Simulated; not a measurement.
## AlN (P6_3mc): the host for defect calculations

Aim: the runs on the perfect crystal AlN (P6_3mc) that a defect calculation needs first.

Method: plane-wave PAW DFT, r2SCAN; relaxation of the defect-free supercell in its symmetry; PAW set soft_1, in the first sound run; inputs show where later runs differ.

## (1) The structure

The cell holds 72 atoms: 36 Al and 36 N. Cell: a = 9.320 Å, b = 9.320 Å, c = 9.956 Å, α = 90.0°, β = 90.0°, γ = 120.0°.

Coordinates:

```xyz
72
Lattice="9.3196 0.0000 0.0000 -4.6598 8.0710 0.0000 0.0000 0.0000 9.9565" Properties=species:S:1:pos:R:3 pbc="T T T"
Al    1.5533    0.8968    2.4852
Al    0.0000    1.7936    4.9743
N     1.5533    0.8968    4.3848
N     0.0000    1.7936    1.8957
Al    1.5533    0.8968    7.4634
Al    0.0000    1.7936    9.9525
N     1.5533    0.8968    9.3631
N     0.0000    1.7936    6.8739
Al    0.0000    3.5871    2.4852
Al   -1.5533    4.4839    4.9743
N     0.0000    3.5871    4.3848
N    -1.5533    4.4839    1.8957
Al    0.0000    3.5871    7.4634
Al   -1.5533    4.4839    9.9525
N     0.0000    3.5871    9.3631
N    -1.5533    4.4839    6.8739
Al   -1.5533    6.2774    2.4852
Al   -3.1065    7.1742    4.9743
N    -1.5533    6.2774    4.3848
N    -3.1065    7.1742    1.8957
Al   -1.5533    6.2774    7.4634
Al   -3.1065    7.1742    9.9525
N    -1.5533    6.2774    9.3631
N    -3.1065    7.1742    6.8739
Al    4.6598    0.8968    2.4852
Al    3.1065    1.7936    4.9743
N     4.6598    0.8968    4.3848
N     3.1065    1.7936    1.8957
Al    4.6598    0.8968    7.4634
Al    3.1065    1.7936    9.9525
N     4.6598    0.8968    9.3631
N     3.1065    1.7936    6.8739
Al    3.1065    3.5871    2.4852
Al    1.5533    4.4839    4.9743
N     3.1065    3.5871    4.3848
N     1.5533    4.4839    1.8957
Al    3.1065    3.5871    7.4634
Al    1.5533    4.4839    9.9525
N     3.1065    3.5871    9.3631
N     1.5533    4.4839    6.8739
Al    1.5533    6.2774    2.4852
Al    0.0000    7.1742    4.9743
N     1.5533    6.2774    4.3848
N     0.0000    7.1742    1.8957
Al    1.5533    6.2774    7.4634
Al    0.0000    7.1742    9.9525
N     1.5533    6.2774    9.3631
N     0.0000    7.1742    6.8739
Al    7.7663    0.8968    2.4852
Al    6.2130    1.7936    4.9743
N     7.7663    0.8968    4.3848
N     6.2130    1.7936    1.8957
Al    7.7663    0.8968    7.4634
Al    6.2130    1.7936    9.9525
N     7.7663    0.8968    9.3631
N     6.2130    1.7936    6.8739
Al    6.2130    3.5871    2.4852
Al    4.6598    4.4839    4.9743
N     6.2130    3.5871    4.3848
N     4.6598    4.4839    1.8957
Al    6.2130    3.5871    7.4634
Al    4.6598    4.4839    9.9525
N     6.2130    3.5871    9.3631
N     4.6598    4.4839    6.8739
Al    4.6598    6.2774    2.4852
Al    3.1065    7.1742    4.9743
N     4.6598    6.2774    4.3848
N     3.1065    7.1742    1.8957
Al    4.6598    6.2774    7.4634
Al    3.1065    7.1742    9.9525
N     4.6598    6.2774    9.3631
N     3.1065    7.1742    6.8739
```

## (2) Defect free supercell relaxed in its symmetry

This cell, the one that will hold the defects, is built from the relaxed host. Its coarser k-points can move the atoms a little, so it is relaxed from the symmetric sites, as the reference for the test of stability.

pristine.symmetric/input.yaml

```yaml
crystal:
  lattice:
    - [9.3195655359, 8.6e-08, 0.0]
    - [-4.6597828424, 8.0709804634, 0.0]
    - [0.0, 0.0, 9.956477719]
  atoms:
    - { symbol: Al, position: [0.2222222222, 0.1111111111, 0.2496016674] }
    - { symbol: Al, position: [0.1111111111, 0.2222222222, 0.4996016674] }
    - { symbol: "N", position: [0.2222222222, 0.1111111111, 0.4403983326] }
    - { symbol: "N", position: [0.1111111111, 0.2222222222, 0.1903983326] }
    - { symbol: Al, position: [0.2222222222, 0.1111111111, 0.7496016674] }
    - { symbol: Al, position: [0.1111111111, 0.2222222222, 0.9996016674] }
    - { symbol: "N", position: [0.2222222222, 0.1111111111, 0.9403983326] }
    - { symbol: "N", position: [0.1111111111, 0.2222222222, 0.6903983326] }
    - { symbol: Al, position: [0.2222222222, 0.4444444444, 0.2496016674] }
    - { symbol: Al, position: [0.1111111111, 0.5555555556, 0.4996016674] }
    - { symbol: "N", position: [0.2222222222, 0.4444444444, 0.4403983326] }
    - { symbol: "N", position: [0.1111111111, 0.5555555556, 0.1903983326] }
    - { symbol: Al, position: [0.2222222222, 0.4444444444, 0.7496016674] }
    - { symbol: Al, position: [0.1111111111, 0.5555555556, 0.9996016674] }
    - { symbol: "N", position: [0.2222222222, 0.4444444444, 0.9403983326] }
    - { symbol: "N", position: [0.1111111111, 0.5555555556, 0.6903983326] }
    - { symbol: Al, position: [0.2222222222, 0.7777777778, 0.2496016674] }
    - { symbol: Al, position: [0.1111111111, 0.8888888889, 0.4996016674] }
    - { symbol: "N", position: [0.2222222222, 0.7777777778, 0.4403983326] }
    - { symbol: "N", position: [0.1111111111, 0.8888888889, 0.1903983326] }
    - { symbol: Al, position: [0.2222222222, 0.7777777778, 0.7496016674] }
    - { symbol: Al, position: [0.1111111111, 0.8888888889, 0.9996016674] }
    - { symbol: "N", position: [0.2222222222, 0.7777777778, 0.9403983326] }
    - { symbol: "N", position: [0.1111111111, 0.8888888889, 0.6903983326] }
    - { symbol: Al, position: [0.5555555556, 0.1111111111, 0.2496016674] }
    - { symbol: Al, position: [0.4444444444, 0.2222222222, 0.4996016674] }
    - { symbol: "N", position: [0.5555555556, 0.1111111111, 0.4403983326] }
    - { symbol: "N", position: [0.4444444444, 0.2222222222, 0.1903983326] }
    - { symbol: Al, position: [0.5555555556, 0.1111111111, 0.7496016674] }
    - { symbol: Al, position: [0.4444444444, 0.2222222222, 0.9996016674] }
    - { symbol: "N", position: [0.5555555556, 0.1111111111, 0.9403983326] }
    - { symbol: "N", position: [0.4444444444, 0.2222222222, 0.6903983326] }
    - { symbol: Al, position: [0.5555555556, 0.4444444444, 0.2496016674] }
    - { symbol: Al, position: [0.4444444444, 0.5555555556, 0.4996016674] }
    - { symbol: "N", position: [0.5555555556, 0.4444444444, 0.4403983326] }
    - { symbol: "N", position: [0.4444444444, 0.5555555556, 0.1903983326] }
    - { symbol: Al, position: [0.5555555556, 0.4444444444, 0.7496016674] }
    - { symbol: Al, position: [0.4444444444, 0.5555555556, 0.9996016674] }
    - { symbol: "N", position: [0.5555555556, 0.4444444444, 0.9403983326] }
    - { symbol: "N", position: [0.4444444444, 0.5555555556, 0.6903983326] }
    - { symbol: Al, position: [0.5555555556, 0.7777777778, 0.2496016674] }
    - { symbol: Al, position: [0.4444444444, 0.8888888889, 0.4996016674] }
    - { symbol: "N", position: [0.5555555556, 0.7777777778, 0.4403983326] }
    - { symbol: "N", position: [0.4444444444, 0.8888888889, 0.1903983326] }
    - { symbol: Al, position: [0.5555555556, 0.7777777778, 0.7496016674] }
    - { symbol: Al, position: [0.4444444444, 0.8888888889, 0.9996016674] }
    - { symbol: "N", position: [0.5555555556, 0.7777777778, 0.9403983326] }
    - { symbol: "N", position: [0.4444444444, 0.8888888889, 0.6903983326] }
    - { symbol: Al, position: [0.8888888889, 0.1111111111, 0.2496016674] }
    - { symbol: Al, position: [0.7777777778, 0.2222222222, 0.4996016674] }
    - { symbol: "N", position: [0.8888888889, 0.1111111111, 0.4403983326] }
    - { symbol: "N", position: [0.7777777778, 0.2222222222, 0.1903983326] }
    - { symbol: Al, position: [0.8888888889, 0.1111111111, 0.7496016674] }
    - { symbol: Al, position: [0.7777777778, 0.2222222222, 0.9996016674] }
    - { symbol: "N", position: [0.8888888889, 0.1111111111, 0.9403983326] }
    - { symbol: "N", position: [0.7777777778, 0.2222222222, 0.6903983326] }
    - { symbol: Al, position: [0.8888888889, 0.4444444444, 0.2496016674] }
    - { symbol: Al, position: [0.7777777778, 0.5555555556, 0.4996016674] }
    - { symbol: "N", position: [0.8888888889, 0.4444444444, 0.4403983326] }
    - { symbol: "N", position: [0.7777777778, 0.5555555556, 0.1903983326] }
    - { symbol: Al, position: [0.8888888889, 0.4444444444, 0.7496016674] }
    - { symbol: Al, position: [0.7777777778, 0.5555555556, 0.9996016674] }
    - { symbol: "N", position: [0.8888888889, 0.4444444444, 0.9403983326] }
    - { symbol: "N", position: [0.7777777778, 0.5555555556, 0.6903983326] }
    - { symbol: Al, position: [0.8888888889, 0.7777777778, 0.2496016674] }
    - { symbol: Al, position: [0.7777777778, 0.8888888889, 0.4996016674] }
    - { symbol: "N", position: [0.8888888889, 0.7777777778, 0.4403983326] }
    - { symbol: "N", position: [0.7777777778, 0.8888888889, 0.1903983326] }
    - { symbol: Al, position: [0.8888888889, 0.7777777778, 0.7496016674] }
    - { symbol: Al, position: [0.7777777778, 0.8888888889, 0.9996016674] }
    - { symbol: "N", position: [0.8888888889, 0.7777777778, 0.9403983326] }
    - { symbol: "N", position: [0.7777777778, 0.8888888889, 0.6903983326] }
basis:
  ecutwfc: 500
  xc_grid: 2
hamiltonian:
  xc: r2scan
  pseudopotentials: { kind: paw, paw: { folder: soft_1 } }
kpoints:
  mp_grid: { grid: [1, 1, 1] }
scf:
  occupations: { method: fermi_dirac, width: 0.01 }
  max_iter: 100
  lower_state_search: "off"
output:
  forces: true
relax:
  f_tol: 0.015
  max_steps: 60
  escape_saddle: false
checkpoint:
  write: "../pristine.symmetric.run"
  compress: false
  write_wavefunctions: false
  write_every: 100000
```

Run with:

```bash
> dft run input.yaml --threads 8 --pin off --max-ram 18841MiB --backend cpu --events-out ev --progress --plain --runs-dir out
```

Numbers of over 12 decimals in the logs are rounded to 6 here.

What it wrote:

```text
[... repeated set-up lines and file paths are left out, and long positions are rounded to six places ...]
Engine: dft, aarch64-unknown-linux-gnu
Pseudopotentials: kind: paw
Pseudopotential: Al, paw, valence charge 3, recommended cutoff 500 eV (meta_gga), soft_1/Al.paw
Pseudopotential: N, paw, valence charge 5, recommended cutoff 500 eV (meta_gga), soft_1/N.paw
Functional definition: r2SCAN
  parameter k0 = 0.174
  parameter k1 = 0.065
  parameter a1 = 4.9479
  exchange = r2scan_x(k0 = k0, k1 = k1, a1 = a1)
  correlation = r2scan_c
Crystal: 72 atoms, lattice volume = 748.907 Å³
Basis set: ecut = 500 eV, 18913 PW (Γ), exchange–correlation on 144×144×150 points (8 copies of the dense FFT grid, shifted against one another)
Bands: 216, of which v1, the nominal top of the filled ones, is band 144 counted from 1 (143 counted from 0)
Symmetry: 216 space group operations
Space group: P63mc (ITA 186), of the structure as read, at distance tolerance 9.1e-5 Å
k-points: 1
Non-local potential: Al, projectors of the file, l = 0: 2, l = 1: 2, l = 2: 1
Non-local potential: N, projectors of the file, l = 0: 2, l = 1: 2, l = 2: 1
PAW form: soft (Blöchl's): semilocal exchange-correlation on the pseudo side does not see the compensation charge
PAW frozen core: Al, regenerated for the run's functional (the file was generated under x = pbe(κ = 0.804, μ = 0.219515), c = pbe(β = 0.066725))
PAW frozen core: N, regenerated for the run's functional (the file was generated under x = pbe(κ = 0.804, μ = 0.219515), c = pbe(β = 0.066725))
PAW one-centre angular grid: Al, 302 points (default); XC on 160 Gauss nodes
PAW one-centre angular grid: N, 302 points (default); XC on 160 Gauss nodes
Initial density: superposition of atomic densities (chi_scale 0.1, normalization cell, long waves kept (reshape's long-wave potential 0.00 eV rms))
Initial wavefunctions: pseudopotential atomic-orbital guess
Functional: x = r2scan, c = r2scan; τ floored in thin density (d = 2e-4 eV/Å³)
SCF iter   1: F=-33348.480444 eV  HF=-33460.899174 eV  |F-HF|=1.12e2  |Δ(HF+E_count)|=         —  Δρ=1.37e-1  dr2=1.73e2  dr2_τ=2.01e1  ethr=3.10e-3  ⟨swp⟩=6.0  Hψ=862  notcnv=0  defer=25
preconditioner: auto → Resta (q_TF=auto, 2.327 Å⁻¹)  ε∞=3.3  [insulator: Δε(μ)=5.688 eV  Ē_g=15.195 eV  σ=0.010 eV  W_gap=1.00  n_scr=156 (ndim 8)  ℏωp=23.0 eV  f_vac=0.000  D(μ)=0.00/eV (n_scr^D=0)  ε∞_Penn≈3.3]
SCF iter   2: F=-33421.116261 eV  HF=-33418.022264 eV  |F-HF|=3.09e0  |Δ(HF+E_count)|=    4.29e1  Δρ=4.79e-2  dr2=1.21e1  dr2_τ=3.73e0  ethr=3.10e-3  ⟨swp⟩=3.0  Hψ=468  notcnv=0  defer=67
SCF iter   3: F=-33422.306123 eV  HF=-33422.155389 eV  |F-HF|=1.51e-1  |Δ(HF+E_count)|=    4.13e0  Δρ=2.45e-2  dr2=2.89e0  dr2_τ=1.56e-1  ethr=3.10e-3  ⟨swp⟩=3.0  Hψ=336  notcnv=0  defer=17
automatic band count: iteration 3 solves 166 bands in place of 216: the levels show a gap, and the empty bands left out lie too high to hold charge; the band table lists the bands solved (type scf.n_extra_bands for more)
SCF iter   4: F=-33422.460781 eV  HF=-33422.471787 eV  |F-HF|=1.10e-2  |Δ(HF+E_count)|=   3.16e-1  Δρ=2.16e-3  dr2=2.79e-2  dr2_τ=2.58e-3  ethr=1.00e-3  ⟨swp⟩=3.0  Hψ=301  notcnv=0  defer=17
SCF iter   5: F=-33422.470050 eV  HF=-33422.470386 eV  |F-HF|=3.36e-4  |Δ(HF+E_count)|=   1.40e-3  Δρ=3.77e-4  dr2=1.37e-3  dr2_τ=4.57e-5  ethr=9.67e-6  ⟨swp⟩=3.0  Hψ=303  notcnv=0  defer=17
SCF iter   6: F=-33422.470105 eV  HF=-33422.470113 eV  |F-HF|=8.20e-6  |Δ(HF+E_count)|=   2.73e-4  Δρ=5.86e-5  dr2=2.12e-5  dr2_τ=1.12e-6  ethr=4.76e-7  ⟨swp⟩=2.0  Hψ=279  notcnv=0  defer=17
SCF iter   7: F=-33422.470111 eV  HF=-33422.470111 eV  |F-HF|=9.75e-9  |Δ(HF+E_count)|=   2.18e-6  Δρ=2.39e-6  dr2=4.21e-8  dr2_τ=2.36e-9  ethr=1.95e-9  ⟨swp⟩=4.0  Hψ=528  notcnv=0
SCF 1 converged in 7 iterations: F = -33422.470111 eV  dr2 = 4.21e-8
  greatest PAW one-centre occupation: 0.795 electrons in one spin orbital (limit 2), on the N atom at site 71 (counted from 0), in its partial waves of l = 0
relax step   1: F+E_penalty+E_count = -33422.47011077 eV  Δ(F+E_penalty+E_count) = +0.000e0 eV  max|allowed force component| = 6.928e-2 eV/Å  Δτ_max = 0.0000 Å  (7 SCF iters, dr2 threshold 5.63e-6 eV, accepted)
[...]
relax step   2: F+E_penalty+E_count = -33422.47318607 eV  Δ(F+E_penalty+E_count) = -3.075e-3 eV  max|allowed force component| = 5.068e-2 eV/Å  Δτ_max = 0.0007 Å  (4 SCF iters, dr2 threshold 3.00e-7 eV, accepted)
[...]
relax step   3: F+E_penalty+E_count = -33422.47676558 eV  Δ(F+E_penalty+E_count) = -3.580e-3 eV  max|allowed force component| = 6.671e-4 eV/Å  Δτ_max = 0.0019 Å  (5 SCF iters, accepted)
iter 1 solved again at ethr=1.97e-11 eV; its pass at ethr=3.10e-3 eV (dr2=5.69e-8 eV) is discarded
SCF iter   1: F=-33422.476766 eV  HF=-33422.476766 eV  |F-HF|=3.53e-8  |Δ(HF+E_count)|=         —  Δρ=2.88e-6  dr2=5.80e-8  dr2_τ=7.49e-9  ethr=1.97e-11  ⟨swp⟩=1.0  Hψ=832  notcnv=0  defer=58
SCF iter   2: F=-33422.476766 eV  HF=-33422.476766 eV  |F-HF|=1.27e-9  |Δ(HF+E_count)|=   1.50e-8  Δρ=9.92e-7  dr2=7.71e-9  dr2_τ=9.22e-10  ethr=1.97e-11  ⟨swp⟩=3.0  Hψ=507  notcnv=0
SCF 4 converged in 2 iterations: F = -33422.476766 eV  dr2 = 7.71e-9
SCF converged after 2 iterations
Free energy (F): -33422.476766 eV
[...]
E_core_change = -3.228224  (= ΣΔE_core)
  E_smearing   = -0.000000  (= −TS)
  E_closure    = -0.000000  (closes the sum)
  Σ components = -33422.476766   (vs F -33422.476766, Δ=0.00e0)
--- Forces (eV/Å), atoms counted from 1 ---
  atom   1  Al    -0.00000000    -0.00000000    -0.00068322
  atom   2  Al     0.00000000     0.00000000    -0.00068322
  atom   3  N     -0.00000000     0.00000000     0.00063610
  atom   4  N      0.00000000     0.00000000     0.00063610
  atom   5  Al    -0.00000000    -0.00000000    -0.00068322
  atom   6  Al     0.00000000     0.00000000    -0.00068322
  atom   7  N     -0.00000000     0.00000000     0.00063610
  atom   8  N      0.00000000     0.00000000     0.00063610
  atom   9  Al    -0.00000000    -0.00000000    -0.00068322
  atom  10  Al     0.00000000     0.00000000    -0.00068322
  atom  11  N     -0.00000000    -0.00000000     0.00063610
  atom  12  N      0.00000000     0.00000000     0.00063610
  atom  13  Al    -0.00000000    -0.00000000    -0.00068322
  atom  14  Al     0.00000000     0.00000000    -0.00068322
  atom  15  N     -0.00000000    -0.00000000     0.00063610
  atom  16  N      0.00000000    -0.00000000     0.00063610
  atom  17  Al    -0.00000000    -0.00000000    -0.00068322
  atom  18  Al     0.00000000     0.00000000    -0.00068322
  atom  19  N     -0.00000000    -0.00000000     0.00063610
  atom  20  N      0.00000000    -0.00000000     0.00063610
  atom  21  Al    -0.00000000     0.00000000    -0.00068322
  atom  22  Al     0.00000000     0.00000000    -0.00068322
  atom  23  N     -0.00000000     0.00000000     0.00063610
  atom  24  N      0.00000000     0.00000000     0.00063610
[...]
atom  65  Al    -0.00000000    -0.00000000    -0.00068322
  atom  66  Al     0.00000000     0.00000000    -0.00068322
  atom  67  N     -0.00000000    -0.00000000     0.00063610
  atom  68  N      0.00000000     0.00000000     0.00063610
  atom  69  Al    -0.00000000     0.00000000    -0.00068322
  atom  70  Al     0.00000000     0.00000000    -0.00068322
  atom  71  N     -0.00000000     0.00000000     0.00063610
  atom  72  N     -0.00000000     0.00000000     0.00063610
  max |Σ_I F_I| component: 1.70e-3 eV/Å
--- Relaxed structure (3 steps of the walk, 3 accepted, 0 SCFs on fresh bases) ---
  F+E_penalty+E_count = -33422.47676558 eV   max|allowed force component| = 6.671e-4 eV/Å
  atoms:
    - { symbol: Al, position: [0.222222, 0.111111, 0.249335] }
    - { symbol: Al, position: [0.111111, 0.222222, 0.499335] }
    - { symbol: N, position: [0.222222, 0.111111, 0.440665] }
    - { symbol: N, position: [0.111111, 0.222222, 0.190665] }
    - { symbol: Al, position: [0.222222, 0.111111, 0.749335] }
    - { symbol: Al, position: [0.111111, 0.222222, 0.999335] }
    - { symbol: N, position: [0.222222, 0.111111, 0.940665] }
    - { symbol: N, position: [0.111111, 0.222222, 0.690665] }
    - { symbol: Al, position: [0.222222, 0.444444, 0.249335] }
    - { symbol: Al, position: [0.111111, 0.555556, 0.499335] }
    - { symbol: N, position: [0.222222, 0.444444, 0.440665] }
    - { symbol: N, position: [0.111111, 0.555556, 0.190665] }
    - { symbol: Al, position: [0.222222, 0.444444, 0.749335] }
    - { symbol: Al, position: [0.111111, 0.555556, 0.999335] }
    - { symbol: N, position: [0.222222, 0.444444, 0.940665] }
    - { symbol: N, position: [0.111111, 0.555556, 0.690665] }
    - { symbol: Al, position: [0.222222, 0.777778, 0.249335] }
    - { symbol: Al, position: [0.111111, 0.888889, 0.499335] }
    - { symbol: N, position: [0.222222, 0.777778, 0.440665] }
    - { symbol: N, position: [0.111111, 0.888889, 0.190665] }
    - { symbol: Al, position: [0.222222, 0.777778, 0.749335] }
    - { symbol: Al, position: [0.111111, 0.888889, 0.999335] }
    - { symbol: N, position: [0.222222, 0.777778, 0.940665] }
    - { symbol: N, position: [0.111111, 0.888889, 0.690665] }
    - { symbol: Al, position: [0.555556, 0.111111, 0.249335] }
    - { symbol: Al, position: [0.444444, 0.222222, 0.499335] }
    - { symbol: N, position: [0.555556, 0.111111, 0.440665] }
    - { symbol: N, position: [0.444444, 0.222222, 0.190665] }
    - { symbol: Al, position: [0.555556, 0.111111, 0.749335] }
    - { symbol: Al, position: [0.444444, 0.222222, 0.999335] }
    - { symbol: N, position: [0.555556, 0.111111, 0.940665] }
    - { symbol: N, position: [0.444444, 0.222222, 0.690665] }
    - { symbol: Al, position: [0.555556, 0.444444, 0.249335] }
    - { symbol: Al, position: [0.444444, 0.555556, 0.499335] }
    - { symbol: N, position: [0.555556, 0.444444, 0.440665] }
    - { symbol: N, position: [0.444444, 0.555556, 0.190665] }
    - { symbol: Al, position: [0.555556, 0.444444, 0.749335] }
    - { symbol: Al, position: [0.444444, 0.555556, 0.999335] }
    - { symbol: N, position: [0.555556, 0.444444, 0.940665] }
    - { symbol: N, position: [0.444444, 0.555556, 0.690665] }
    - { symbol: Al, position: [0.555556, 0.777778, 0.249335] }
    - { symbol: Al, position: [0.444444, 0.888889, 0.499335] }
    - { symbol: N, position: [0.555556, 0.777778, 0.440665] }
    - { symbol: N, position: [0.444444, 0.888889, 0.190665] }
    - { symbol: Al, position: [0.555556, 0.777778, 0.749335] }
    - { symbol: Al, position: [0.444444, 0.888889, 0.999335] }
    - { symbol: N, position: [0.555556, 0.777778, 0.940665] }
    - { symbol: N, position: [0.444444, 0.888889, 0.690665] }
[...]
- { symbol: Al, position: [0.888889, 0.444444, 0.249335] }
    - { symbol: Al, position: [0.777778, 0.555556, 0.499335] }
    - { symbol: N, position: [0.888889, 0.444444, 0.440665] }
    - { symbol: N, position: [0.777778, 0.555556, 0.190665] }
    - { symbol: Al, position: [0.888889, 0.444444, 0.749335] }
    - { symbol: Al, position: [0.777778, 0.555556, 0.999335] }
    - { symbol: N, position: [0.888889, 0.444444, 0.940665] }
    - { symbol: N, position: [0.777778, 0.555556, 0.690665] }
    - { symbol: Al, position: [0.888889, 0.777778, 0.249335] }
    - { symbol: Al, position: [0.777778, 0.888889, 0.499335] }
    - { symbol: N, position: [0.888889, 0.777778, 0.440665] }
    - { symbol: N, position: [0.777778, 0.888889, 0.190665] }
    - { symbol: Al, position: [0.888889, 0.777778, 0.749335] }
    - { symbol: Al, position: [0.777778, 0.888889, 0.999335] }
    - { symbol: N, position: [0.888889, 0.777778, 0.940665] }
    - { symbol: N, position: [0.777778, 0.888889, 0.690665] }
[key lines of the parts left out:]
Fermi energy:    9.409794 eV
```

Run time: 7.5 s. Hardware: 8 threads of Arm Neoverse V2, shared host; peak memory 1.1 GiB; 49 s of CPU time.

No atom moved by 0.005 Å in the relaxation.

(Continued in part 2 of 3.)

[Logs are printed without paths, hosts, clocks, repeated set-up lines and the standing remarks that a program may print on its own settings, such as how far it seeks lower states.]

[Hosts, paths, dates, database ids (printed as entryN), source tags and the programs' standing remarks are cut or masked in the printed files.]

[Runs of the host that timed out are not shown.]

[For some hosts the program warned that the k-mesh of the response run may be too coarse for force constants and the static dielectric constant; such warnings are not always shown.]
